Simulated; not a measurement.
# How MgCdF4 (model structure) absorbs and reflects light

What colour and refractive index does MgCdF4 (model structure) have at this level of theory? The structure is a model built here, which may or may not match a known phase. It was built so: 1 of the 2 Mg atoms of the cell replaced by Cd in the P4_2/mnm structure of MgF2.

Program: an electronic-structure code. Level of theory: DFT, PBE, plane-wave PAW, default files, scalar-relativistic, independent-particle optical response without local fields. Results are calculated unless marked as measured.

## Step 1: The structure

It takes space group Cmmm (No. 65, orthorhombic). Conventional cell: a = 6.575 Å, b = 6.575 Å, c = 3.068 Å, α = 90.00°, β = 90.00°, γ = 90.00°. Nearest to Cd lie 6 F at 1.99 to 2.01 Å. Mg has 6 F at 1.99 to 2.01 Å nearest. F has 1 Cd at 1.99 Å and 2 Mg at 2.01 Å nearest. F has 1 Mg at 1.99 Å and 2 Cd at 2.01 Å nearest. 1 of the 2 Mg atoms of the cell replaced by Cd in the P4_2/mnm structure of MgF2. Farther neighbours and most contacts between anions are not listed.

## Step 2: Relaxation

The structure was built or cut out here, so it is relaxed before any spectrum is computed.

This step: DFT, PBE, plane-wave PAW, default files, scalar-relativistic, relaxation.

Input file input.yaml:

```yaml
crystal:
  lattice:
    - [4.64948529, 0.0, 0.0]
    - [0.0, 4.64948529, 0.0]
    - [0.0, 0.0, 3.06815765]
  atoms:
    - { symbol: Cd, position: [0.5, 0.5, 0.5] }
    - { symbol: Mg, position: [0.0, 0.0, 0.0] }
    - { symbol: F, position: [0.803, 0.197, 0.5] }
    - { symbol: F, position: [0.697, 0.697, 0.0] }
    - { symbol: F, position: [0.197, 0.803, 0.5] }
    - { symbol: F, position: [0.303, 0.303, 0.0] }
kpoints:
  mp_grid: { grid: [5, 5, 7] }
scf:
  occupations: { method: fermi_dirac, width: 0.05 }
hamiltonian:
  xc: pbe
  pseudopotentials: { kind: paw }
output:
  forces: true
  stress: true
relax:
  f_tol: 0.02
  max_steps: 50
  cell: {}
```

Launch:

```
> dft run input.yaml --threads 2 --pin off --max-ram 5120MiB --backend cpu --events-out ev --progress --plain --runs-dir out
```

Numbers of over 12 decimals in the logs are rounded to 6 here.

The program printed:

```text
Engine: dft, x86_64-unknown-linux-gnu
Pseudopotentials: kind: paw
Pseudopotential: Cd, paw, valence charge 20, recommended cutoff 420 eV (normal), Cd.paw
Pseudopotential: Mg, paw, valence charge 10, recommended cutoff 420 eV (normal), Mg.paw
Pseudopotential: F, paw, valence charge 7, recommended cutoff 420 eV (normal), F.paw
Functional definition: PBE
  parameter kappa = 0.804
  parameter beta = 0.066725
  exchange = pbe_x(kappa = kappa, mu = beta*pi^2/3)
  correlation = pbe_c(beta = beta)
Crystal: 6 atoms, lattice volume = 66.327 Å³
Basis set: ecut = 420 eV, 1275 PW (Γ), exchange–correlation on 64×64×48 points (8 copies of the dense FFT grid, shifted against one another)
Bands: 35, of which v1, the nominal top of the filled ones, is band 29 counted from 1 (28 counted from 0)
Symmetry: 8 space group operations
Space group: Cmmm (ITA 65), of the structure as read, at distance tolerance 4.0e-5 Å
k-points: 36 of 175
Non-local potential: Cd, projectors of the file, l = 0: 3, l = 1: 2, l = 2: 2, l = 3: 1
Non-local potential: Mg, projectors of the file, l = 0: 3, l = 1: 2, l = 2: 1
Non-local potential: F, projectors of the file, l = 0: 2, l = 1: 2, l = 2: 1
PAW form: soft (Blöchl's): semilocal exchange-correlation on the pseudo side does not see the compensation charge
PAW one-centre angular grid: Cd, 590 points (default); XC on 64 Gauss nodes
PAW one-centre angular grid: Mg, 110 points (default); XC on 64 Gauss nodes
PAW one-centre angular grid: F, 110 points (default); XC on 64 Gauss nodes
Initial density: superposition of atomic densities (neutral atoms: chi_scale 0, normalization atom), corrected by the library's trained network
Initial wavefunctions: pseudopotential atomic-orbital guess
Functional: x = pbe(κ = 0.804, μ = 0.219515), c = pbe(β = 0.066725)
SCF iter   1: F=—  HF=-13415.350005 eV  |F-HF|=—  |Δ(HF+E_count)|=         —  Δρ=2.04e-3  dr2=1.91e-3  ethr=1.77e-3  ⟨swp⟩=6.3  Hψ=5183  notcnv=0
preconditioner: auto → Resta (q_TF=auto, 2.668 Å⁻¹)  ε∞=3.5  [insulator: Δε(μ)=4.358 eV  Ē_g=18.533 eV  σ=0.050 eV  W_gap=1.00  n_scr=18 (ndim 8)  ℏωp=29.5 eV  f_vac=0.125  D(μ)=0.00/eV (n_scr^D=0)  ε∞_Penn≈3.5]
SCF iter   2: F=—  HF=-13415.349541 eV  |F-HF|=—  |Δ(HF+E_count)|=   4.64e-4  Δρ=9.86e-4  dr2=2.97e-4  ethr=3.29e-6  ⟨swp⟩=2.9  Hψ=2465  notcnv=0  defer=6
SCF iter   3: F=—  HF=-13415.349564 eV  |F-HF|=—  |Δ(HF+E_count)|=   2.35e-5  Δρ=4.64e-4  dr2=1.01e-4  ethr=5.13e-7  ⟨swp⟩=2.2  Hψ=1949  notcnv=0  defer=6
SCF iter   4: F=—  HF=-13415.349584 eV  |F-HF|=—  |Δ(HF+E_count)|=   2.00e-5  Δρ=5.98e-5  dr2=2.23e-6  ethr=1.75e-7  ⟨swp⟩=2.0  Hψ=1726  notcnv=0  defer=6
SCF iter   5: F=—  HF=-13415.349628 eV  |F-HF|=—  |Δ(HF+E_count)|=   4.44e-5  Δρ=3.32e-5  dr2=4.74e-7  ethr=3.84e-9  ⟨swp⟩=2.0  Hψ=2199  notcnv=0  defer=6
SCF iter   6: F=-13415.349628 eV  HF=-13415.349628 eV  |F-HF|=2.17e-9  |Δ(HF+E_count)|=   7.60e-9  Δρ=1.08e-5  dr2=5.07e-8  ethr=1.72e-10  ⟨swp⟩=3.0  Hψ=4975  notcnv=0
SCF 1 converged in 6 iterations: F = -13415.349628 eV  dr2 = 5.07e-8
  greatest PAW one-centre occupation: 1.001 electrons in one spin orbital (limit 2), on the Cd atom at site 0 (counted from 0), in its partial waves of l = 1
relax step   1: F+E_penalty+E_count = -13415.34962850 eV  Δ(F+E_penalty+E_count) = +0.000e0 eV  max|allowed force component| = 2.989e0 eV/Å  Δτ_max = 0.0000 Å  P = +37.192 GPa  Ω = 66.327 Å³  (6 SCF iters, dr2 threshold 1.00e-7 eV, accepted)
Crystal: 6 atoms, lattice volume = 75.200 Å³
Basis set: ecut = 420 eV, 1475 PW (Γ), exchange–correlation on 64×64×48 points (8 copies of the dense FFT grid, shifted against one another)
Initial density: handed on by an earlier stage of this run
Initial wavefunctions: those handed on with the density
iter 1 solved again at ethr=5.10e-4 eV; its pass at ethr=3.10e-3 eV (dr2=2.96e-1 eV) is discarded
SCF iter   1: F=—  HF=-13417.359311 eV  |F-HF|=—  |Δ(HF+E_count)|=         —  Δρ=2.10e-2  dr2=2.96e-1  ethr=5.10e-4  ⟨swp⟩=1.3  Hψ=6689  notcnv=0
preconditioner: auto → Resta (q_TF=auto, 2.613 Å⁻¹)  ε∞=3.6  [insulator: Δε(μ)=4.254 eV  Ē_g=17.296 eV  σ=0.050 eV  W_gap=1.00  n_scr=22 (ndim 8)  ℏωp=27.8 eV  f_vac=0.188  D(μ)=0.00/eV (n_scr^D=0)  ε∞_Penn≈3.6]
SCF iter   2: F=—  HF=-13417.259634 eV  |F-HF|=—  |Δ(HF+E_count)|=   9.97e-2  Δρ=9.56e-3  dr2=5.59e-2  ethr=5.10e-4  ⟨swp⟩=2.1  Hψ=2210  notcnv=0
SCF iter   3: F=—  HF=-13417.241027 eV  |F-HF|=—  |Δ(HF+E_count)|=   1.86e-2  Δρ=3.22e-3  dr2=8.32e-3  ethr=9.64e-5  ⟨swp⟩=2.6  Hψ=2308  notcnv=0  defer=65
SCF iter   4: F=—  HF=-13417.239455 eV  |F-HF|=—  |Δ(HF+E_count)|=   1.57e-3  Δρ=1.14e-3  dr2=7.01e-4  ethr=1.44e-5  ⟨swp⟩=2.0  Hψ=1973  notcnv=0  defer=65
SCF iter   5: F=—  HF=-13417.239522 eV  |F-HF|=—  |Δ(HF+E_count)|=   6.72e-5  Δρ=5.99e-4  dr2=1.85e-4  ethr=1.21e-6  ⟨swp⟩=2.0  Hψ=1951  notcnv=0  defer=65
SCF iter   6: F=—  HF=-13417.239595 eV  |F-HF|=—  |Δ(HF+E_count)|=   7.26e-5  Δρ=1.17e-4  dr2=9.20e-6  ethr=3.19e-7  ⟨swp⟩=2.0  Hψ=1662  notcnv=0  defer=65
SCF iter   7: F=—  HF=-13417.239606 eV  |F-HF|=—  |Δ(HF+E_count)|=   1.14e-5  Δρ=4.38e-5  dr2=1.07e-6  ethr=1.59e-8  ⟨swp⟩=2.0  Hψ=2184  notcnv=0  defer=65
SCF iter   8: F=-13417.239607 eV  HF=-13417.239607 eV  |F-HF|=4.49e-8  |Δ(HF+E_count)|=   6.38e-7  Δρ=1.64e-5  dr2=1.34e-7  ethr=1.03e-9  ⟨swp⟩=4.0  Hψ=4220  notcnv=0
SCF 2 converged in 8 iterations: F = -13417.239607 eV  dr2 = 1.34e-7
relax step   2: F+E_penalty+E_count = -13417.23960698 eV  Δ(F+E_penalty+E_count) = -1.890e0 eV  max|allowed force component| = 6.854e-1 eV/Å  Δτ_max = 0.0982 Å  P = +7.669 GPa  Ω = 75.200 Å³  energy of the carried Pulay correction = -3.552e-2 eV  (8 SCF iters, dr2 threshold 6.00e-7 eV, accepted)
Crystal: 6 atoms, lattice volume = 78.019 Å³
Basis set: ecut = 420 eV, 1535 PW (Γ), exchange–correlation on 64×64×48 points (8 copies of the dense FFT grid, shifted against one another)
iter 1 solved again at ethr=4.50e-5 eV; its pass at ethr=3.10e-3 eV (dr2=2.61e-2 eV) is discarded
SCF iter   1: F=—  HF=-13417.370709 eV  |F-HF|=—  |Δ(HF+E_count)|=         —  Δρ=6.20e-3  dr2=2.52e-2  ethr=4.50e-5  ⟨swp⟩=2.0  Hψ=6098  notcnv=0
preconditioner: auto → Resta (q_TF=auto, 2.597 Å⁻¹)  ε∞=3.5  [insulator: Δε(μ)=4.329 eV  Ē_g=17.085 eV  σ=0.050 eV  W_gap=1.00  n_scr=22 (ndim 8)  ℏωp=27.2 eV  f_vac=0.183  D(μ)=0.00/eV (n_scr^D=0)  ε∞_Penn≈3.5]
SCF iter   2: F=—  HF=-13417.362683 eV  |F-HF|=—  |Δ(HF+E_count)|=   8.03e-3  Δρ=3.07e-3  dr2=5.28e-3  ethr=4.35e-5  ⟨swp⟩=2.0  Hψ=2085  notcnv=0
SCF iter   3: F=—  HF=-13417.360975 eV  |F-HF|=—  |Δ(HF+E_count)|=   1.71e-3  Δρ=8.54e-4  dr2=7.05e-4  ethr=9.11e-6  ⟨swp⟩=2.9  Hψ=2121  notcnv=0
[...]
SCF 3 converged in 7 iterations: F = -13417.361474 eV  dr2 = 2.25e-7
  greatest PAW one-centre occupation: 1.000 electrons in one spin orbital (limit 2), on the Cd atom at site 0 (counted from 0), in its partial waves of l = 1
relax step   3: F+E_penalty+E_count = -13417.36147446 eV  Δ(F+E_penalty+E_count) = -1.219e-1 eV  max|allowed force component| = 2.284e-1 eV/Å  Δτ_max = 0.0357 Å  P = +1.896 GPa  Ω = 78.019 Å³  energy of the carried Pulay correction = -4.589e-2 eV  (7 SCF iters, dr2 threshold 6.00e-7 eV, accepted)
[... from here on, the SCF cycles and remarks between the steps are left out ...]
relax step   4: F+E_penalty+E_count = -13417.37084979 eV  Δ(F+E_penalty+E_count) = -9.375e-3 eV  max|allowed force component| = 9.106e-2 eV/Å  Δτ_max = 0.0264 Å  P = +0.331 GPa  Ω = 78.780 Å³  energy of the carried Pulay correction = -4.862e-2 eV  (6 SCF iters, dr2 threshold 6.00e-7 eV, accepted)
relax step   5: F+E_penalty+E_count = -13417.37184357 eV  Δ(F+E_penalty+E_count) = -9.938e-4 eV  max|allowed force component| = 9.776e-3 eV/Å  Δτ_max = 0.0110 Å  P = -0.179 GPa  Ω = 79.124 Å³  energy of the carried Pulay correction = -4.985e-2 eV  (5 SCF iters, dr2 threshold 6.00e-7 eV, accepted)
relax step   6: F+E_penalty+E_count = -13417.37234727 eV  Δ(F+E_penalty+E_count) = -5.037e-4 eV  max|allowed force component| = 2.111e-3 eV/Å  Δτ_max = 0.0009 Å  P = -0.002 GPa  Ω = 79.009 Å³  energy of the carried Pulay correction = -4.944e-2 eV  (4 SCF iters, dr2 threshold 1.56e-7 eV, accepted)
relax step   7: F+E_penalty+E_count = -13417.53286989 eV  Δ(F+E_penalty+E_count) = -1.605e-1 eV  max|allowed force component| = 7.006e-3 eV/Å  Δτ_max = 0.0000 Å  P = +3.310 GPa  Ω = 79.009 Å³  stress off target by 3.36e0 GPa  SCF on the basis re-selected at this cell (its energy is not comparable with the rows above)  (8 SCF iters)
relax step   8: F+E_penalty+E_count = -13417.55058500 eV  Δ(F+E_penalty+E_count) = -1.772e-2 eV  max|allowed force component| = 5.344e-3 eV/Å  Δτ_max = 0.0038 Å  P = +0.797 GPa  Ω = 81.121 Å³  energy of the carried Pulay correction = -9.046e-3 eV  (6 SCF iters, dr2 threshold 6.00e-7 eV, accepted)
relax step   9: F+E_penalty+E_count = -13417.54854782 eV  Δ(F+E_penalty+E_count) = +2.037e-3 eV  max|allowed force component| = 1.441e-2 eV/Å  Δτ_max = 0.0019 Å  P = -0.045 GPa  Ω = 81.915 Å³  energy of the carried Pulay correction = -1.304e-2 eV  (6 SCF iters, dr2 threshold 6.00e-7 eV, accepted)
relax step  10: F+E_penalty+E_count = -13417.54875183 eV  Δ(F+E_penalty+E_count) = -2.040e-4 eV  max|allowed force component| = 5.084e-3 eV/Å  Δτ_max = 0.0011 Å  P = -0.007 GPa  Ω = 81.883 Å³  energy of the carried Pulay correction = -1.287e-2 eV  (5 SCF iters, dr2 threshold 1.26e-8 eV, accepted)
relax step  11: F+E_penalty+E_count = -13417.56256314 eV  Δ(F+E_penalty+E_count) = -1.381e-2 eV  max|allowed force component| = 5.063e-3 eV/Å  Δτ_max = 0.0000 Å  P = +0.084 GPa  Ω = 81.883 Å³  stress off target by 1.62e-1 GPa  SCF on the basis re-selected at this cell (its energy is not comparable with the rows above)  (7 SCF iters)
relax step  12: F+E_penalty+E_count = -13417.56226608 eV  Δ(F+E_penalty+E_count) = +2.971e-4 eV  max|allowed force component| = 1.875e-3 eV/Å  Δτ_max = 0.0005 Å  P = +0.008 GPa  Ω = 81.972 Å³  energy of the carried Pulay correction = -3.487e-4 eV  (5 SCF iters, dr2 threshold 6.59e-8 eV, accepted)
iter 1 solved again at ethr=1.99e-7 eV; its pass at ethr=3.10e-3 eV (dr2=1.15e-4 eV) is discarded
SCF iter   1: F=—  HF=-13417.562629 eV  |F-HF|=—  |Δ(HF+E_count)|=         —  Δρ=2.34e-5  dr2=5.01e-8  ethr=1.99e-7  ⟨swp⟩=3.1  Hψ=8175  notcnv=0
eigensolver tolerance schedule: the retry pair's looser diagonalisation over-reported the residual by 2300.05 of it (diagonalisation noise at 0.17 of the residual, at the tolerance the schedule requests for it); recorded, not acted on — ethr = c·dr2/N_el stays at c = 1.0e-1
preconditioner: auto → Resta (q_TF=auto, 2.575 Å⁻¹)  ε∞=3.5  [insulator: Δε(μ)=4.185 eV  Ē_g=16.695 eV  σ=0.050 eV  W_gap=1.00  n_scr=22 (ndim 8)  ℏωp=26.6 eV  f_vac=0.183  D(μ)=0.00/eV (n_scr^D=0)  ε∞_Penn≈3.5]
SCF iter   2: F=—  HF=-13417.562585 eV  |F-HF|=—  |Δ(HF+E_count)|=   4.40e-5  Δρ=1.13e-5  dr2=1.50e-8  ethr=8.64e-11  ⟨swp⟩=3.1  Hψ=2743  notcnv=0
SCF iter   3: F=—  HF=-13417.562586 eV  |F-HF|=—  |Δ(HF+E_count)|=   1.68e-6  Δρ=2.43e-6  dr2=1.96e-9  ethr=2.58e-11  ⟨swp⟩=2.1  Hψ=1792  notcnv=0
SCF iter   4: F=—  HF=-13417.562586 eV  |F-HF|=—  |Δ(HF+E_count)|=   2.86e-8  Δρ=6.87e-7  dr2=3.22e-10  ethr=3.37e-12  ⟨swp⟩=2.0  Hψ=1925  notcnv=0
SCF iter   5: F=—  HF=-13417.562586 eV  |F-HF|=—  |Δ(HF+E_count)|=   2.48e-9  Δρ=3.46e-7  dr2=6.83e-11  ethr=1.00e-12  ⟨swp⟩=4.0  Hψ=4386  notcnv=0
SCF iter   6: F=-13417.562586 eV  HF=-13417.562586 eV  |F-HF|=3.64e-12  |Δ(HF+E_count)|=  2.07e-10  Δρ=8.63e-8  dr2=2.49e-12  ethr=1.00e-12  ⟨swp⟩=4.0  Hψ=4205  notcnv=0
SCF 13 converged in 6 iterations: F = -13417.562586 eV  dr2 = 2.49e-12
relax step  13: F+E_penalty+E_count = -13417.56258635 eV  Δ(F+E_penalty+E_count) = -3.203e-4 eV  max|allowed force component| = 1.879e-3 eV/Å  Δτ_max = 0.0000 Å  P = +0.010 GPa  Ω = 81.972 Å³  stress off target by 2.31e-2 GPa  SCF on the basis re-selected at this cell (its energy is not comparable with the rows above)  (6 SCF iters)
basis re-selected at this cell: Δ(F+E_penalty+E_count) = -3.203e-4 eV, ΔP = +0.002 GPa vs the last step (what re-selecting the basis moved, of the pressure what is left beyond the Pulay correction that the steps carried, after the strain that the cell walked since its last selection, with what the two solves' SCF thresholds leave and, on support functions, any second-order correction that the steps lacked; it is no m [...]
SCF converged after 6 iterations
Free energy (F): -13417.562586 eV
Harris-Foulkes:  -13417.562586 eV  (|F-HF|=3.64e-12)
Internal energy: -13417.562586 eV  (E = F + TS)
E sigma→0 (E₀):  -13417.562586 eV
Fermi energy:    5.219804 eV
--- Per-component energies (eV) ---
  E_band       = -992.461649
  E_kinetic    = 1408.971939
  E_local      = -7586.584130  (includes V_loc(G=0)·N_el)
  E_nonlocal   = 425.833595
  E_hartree    = 3132.770545
  E_xc         = -524.611157
  E_vxc        = -667.551593  (∫ρ·V_xc dr)
  E_paw        = -5181.784660  (= ΣΔE_a)
  E_vpaw       = -838.680955  (= ΣTr[D̂ρ^β])
  E_aug_tail   = 0.008362  (compensation charges beyond the density's cutoff)
  E_ewald      = -5092.167081
  E_smearing   = -0.000000  (= −TS)
  E_closure    = -0.000000  (closes the sum)
  Σ components = -13417.562586   (vs F -13417.562586, Δ=0.00e0)
--- Forces (eV/Å), atoms counted from 1 ---
  atom   1  Cd     0.00000000    -0.00000000     0.00000000
  atom   2  Mg     0.00000000     0.00000000     0.00000000
  atom   3  F      0.00082818    -0.00082818     0.00000000
  atom   4  F     -0.00187871    -0.00187871     0.00000000
  atom   5  F     -0.00082818     0.00082818    -0.00000000
  atom   6  F      0.00187871     0.00187871    -0.00000000
  max |Σ_I F_I| component: 4.34e-19 eV/Å
--- Stress (GPa, compression-positive) ---
        0.003402       0.003915       0.000000
        0.003915       0.003402       0.000000
        0.000000       0.000000       0.023140
  P = ⅓ Tr σ = 0.0100 GPa (0.100 kbar)
--- Relaxed structure (10 steps of the walk, 10 accepted, 3 SCFs on fresh bases) ---
  F+E_penalty+E_count = -13417.56258635 eV   max|allowed force component| = 1.879e-3 eV/Å   (the final SCF, on the basis selected at the relaxed cell)
  cell:  # Å, volume = 81.9719 Å³
    - [4.995242, -0.011545, 0]
    - [-0.011545, 4.995242, 0]
    - [0, 0, 3.285144]
  atoms:
    - { symbol: Cd, position: [0.500000, 0.500000, 0.5] }
    - { symbol: Mg, position: [4.896938951751296e-19, 1.5060030506377955e-19, 0] }
    - { symbol: F, position: [0.820273, 0.179727, 0.5] }
    - { symbol: F, position: [0.716827, 0.716827, 0] }
    - { symbol: F, position: [0.179727, 0.820273, 0.5] }
    - { symbol: F, position: [0.283173, 0.283173, 0] }
```

Run time: 14 s. Hardware: 2 threads of Intel Xeon 6975P-C (Granite Rapids), shared host; peak memory 0.47 GiB; 26 s of CPU time.

The steps of the relaxation:

| step | energy less that of the first step (eV) | largest force component (eV/Å) | pressure (GPa) | volume (Å³) |
| --- | --- | --- | --- | --- |
| 1 | 0.0000 | 2.9887 | 37.19 | 66.33 |
| 2 | -1.8900 | 0.6854 | 7.67 | 75.20 |
| 3 | -2.0118 | 0.2284 | 1.90 | 78.02 |
| 4 | -2.0212 | 0.0911 | 0.33 | 78.78 |
| 5 | -2.0222 | 0.0098 | -0.18 | 79.12 |
| 6 | -2.0227 | 0.0021 | 0.00 | 79.01 |
| 7* | -2.1832 | 0.0070 | 3.31 | 79.01 |
| 8 | -2.2010 | 0.0053 | 0.80 | 81.12 |
| 9 | -2.1989 | 0.0144 | -0.05 | 81.91 |
| 10 | -2.1991 | 0.0051 | -0.01 | 81.88 |
| 11* | -2.2129 | 0.0051 | 0.08 | 81.88 |
| 12 | -2.2126 | 0.0019 | 0.01 | 81.97 |
| 13* | -2.2130 | 0.0019 | 0.01 | 81.97 |

Relaxation steps marked * repeat the geometry before them on a plane-wave basis chosen anew for their cell, so energy and pressure can jump there.

The run keeps the 8 symmetry operations that it works with, so distortions that break them were not tested.

| conventional cell, symmetrised | before | after | change |
| --- | --- | --- | --- |
| a (Å) | 6.575 | 7.048 | +7.2 % |
| b (Å) | 6.575 | 7.081 | +7.7 % |
| c (Å) | 3.068 | 3.285 | +7.1 % |
| volume (Å³/atom) | 11.05 | 13.66 | +23.6 % |

The atoms that moved most (Å, as changes of fractional coordinates times the final cell):

| atom | dx | dy | dz | length |
| --- | --- | --- | --- | --- |
| F4 | 0.099 | 0.099 | 0.000 | 0.140 |
| F6 | -0.099 | -0.099 | 0.000 | 0.140 |
| F5 | -0.086 | 0.086 | 0.000 | 0.122 |
| F3 | 0.086 | -0.086 | 0.000 | 0.122 |

The relaxed structure:

```cif
data_structure
_symmetry_space_group_name_H-M 'P 1'
_symmetry_Int_Tables_number 1
_cell_length_a 4.9953
_cell_length_b 4.9953
_cell_length_c 3.2851
_cell_angle_alpha 90.000
_cell_angle_beta 90.000
_cell_angle_gamma 90.265
_cell_volume 81.97
loop_
_atom_site_label
_atom_site_type_symbol
_atom_site_fract_x
_atom_site_fract_y
_atom_site_fract_z
_atom_site_occupancy
Cd1 Cd 0.50000 0.50000 0.50000 1
Mg2 Mg 0.00000 0.00000 0.00000 1
F3 F 0.82027 0.17973 0.50000 1
F4 F 0.71683 0.71683 0.00000 1
F5 F 0.17973 0.82027 0.50000 1
F6 F 0.28317 0.28317 0.00000 1
```

The relaxation ends with a largest force component of 0.0019 eV/Å and a pressure of 0.01 GPa.

(Continued in part 2 of 3.)

[Logs are printed without paths, hosts, clocks, repeated set-up lines and the standing remarks that a program may print on its own settings, such as how far it seeks lower states.]

[Hosts, paths, dates, database ids (printed as entryN), source tags and the programs' standing remarks are cut or masked in the printed files.]
